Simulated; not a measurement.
## ZnCdS2: vibrational free energy, entropy and heat capacity

Computed with DFT PBE, scalar-relativistic, plane waves, PAW. Settings: 420 eV plane-wave cutoff, Γ-centred 12×12×2 mesh, fixed occupations. No spin polarisation. Phonons by linear response, acoustic sum rule imposed.

Relaxed structure:
```yaml
crystal:
  lattice:
    - [4.00571, 0.00000, 0.00000]
    - [-2.00286, 3.46905, 0.00000]
    - [0.00000, 0.00000, 13.24938]
  atoms:
    - { symbol: Zn, position: [0.33333, 0.66667, 0.24981] }
    - { symbol: Zn, position: [0.66667, 0.33333, 0.74981] }
    - { symbol: Cd, position: [0.00000, 0.00000, 0.00263] }
    - { symbol: Cd, position: [0.00000, 0.00000, 0.50263] }
    - { symbol: S, position: [0.00000, 0.00000, 0.19538] }
    - { symbol: S, position: [0.00000, 0.00000, 0.69538] }
    - { symbol: S, position: [0.33333, 0.66667, 0.42718] }
    - { symbol: S, position: [0.66667, 0.33333, 0.92718] }
```

It was reached by relaxing an invented guess, and it needn't be the stable form of this composition. The q mesh is coarse, so values between its points are rough. Modes under 40 cm⁻¹ are poorly fixed.

Force constants from linear response on a 2×2×1 q mesh, interpolated to a fine mesh.

Phonon density of states, in bins of 5 cm⁻¹:
```
bin centre (cm⁻¹)  share of modes (%)
              2.5                 0.0
              7.5                 0.0
             12.5                 0.1
             17.5                 0.1
             22.5                 0.2
             27.5                 0.4
             32.5                 0.6
             37.5                 1.0
             42.5                 2.0
             47.5                 3.8
             52.5                 2.6
             57.5                 3.3
             62.5                 2.9
             67.5                 2.2
             72.5                 2.5
             77.5                 2.8
             82.5                 3.6
             87.5                 2.0
             92.5                 1.4
             97.5                 0.9
            102.5                 0.8
            107.5                 0.7
            112.5                 0.6
            117.5                 0.6
            122.5                 0.5
            127.5                 0.5
            132.5                 0.7
            137.5                 1.0
            142.5                 1.8
            147.5                 3.0
            152.5                 3.6
            157.5                 2.1
            162.5                 1.2
            167.5                 0.4
            172.5                 0.0
            177.5                 0.0
            182.5                 0.0
            187.5                 0.0
            192.5                 0.0
            197.5                 0.0
            202.5                 0.0
            207.5                 0.0
            212.5                 0.0
            217.5                 0.0
            222.5                 0.8
            227.5                 1.6
            232.5                 2.4
            237.5                 2.4
            242.5                 1.7
            247.5                 2.2
            252.5                 3.4
            257.5                 4.7
            262.5                 7.1
            267.5                 3.1
            272.5                 2.1
            277.5                 1.1
            282.5                 0.7
            287.5                 0.5
            292.5                 8.0
            297.5                 2.1
            302.5                 4.2
            307.5                 1.3
            312.5                 0.4
            317.5                 0.2
            322.5                 0.0
```

(1) How much zero-point energy does an atom carry?

(2) How large are the vibrational entropy and heat capacity at 300 K?

(3) Tabulate them against temperature.

## Answers

(1) 33.5 meV.

(2) S = 4.14 k_B and C_V = 2.78 k_B per atom, 93 % of the Dulong–Petit value.

(3)
| T (K) | F_vib (meV/atom) | S (k_B/atom) | C_V (k_B/atom) |
| --- | --- | --- | --- |
| 100 | 27.9 | 1.53 | 1.77 |
| 200 | 7.8 | 3.05 | 2.55 |
| 300 | -23.4 | 4.14 | 2.78 |
| 400 | -62.8 | 4.95 | 2.87 |
| 500 | -108.3 | 5.60 | 2.92 |
| 600 | -158.9 | 6.13 | 2.94 |
| 700 | -213.8 | 6.59 | 2.96 |
| 800 | -272.3 | 6.98 | 2.97 |
| 900 | -334.0 | 7.33 | 2.97 |
| 1000 | -398.6 | 7.65 | 2.98 |

Time and hardware: the PBE phonon run behind this took 12 min (wall time) on 4 threads of Arm Neoverse V2, with a peak memory of 3.4 GiB. The command was `dft run input.yaml --threads 4 --pin off --max-ram 8192MiB --backend cpu --events-out ev --progress --plain --runs-dir out`. The host was shared, so the time is rough. The program was a development build.
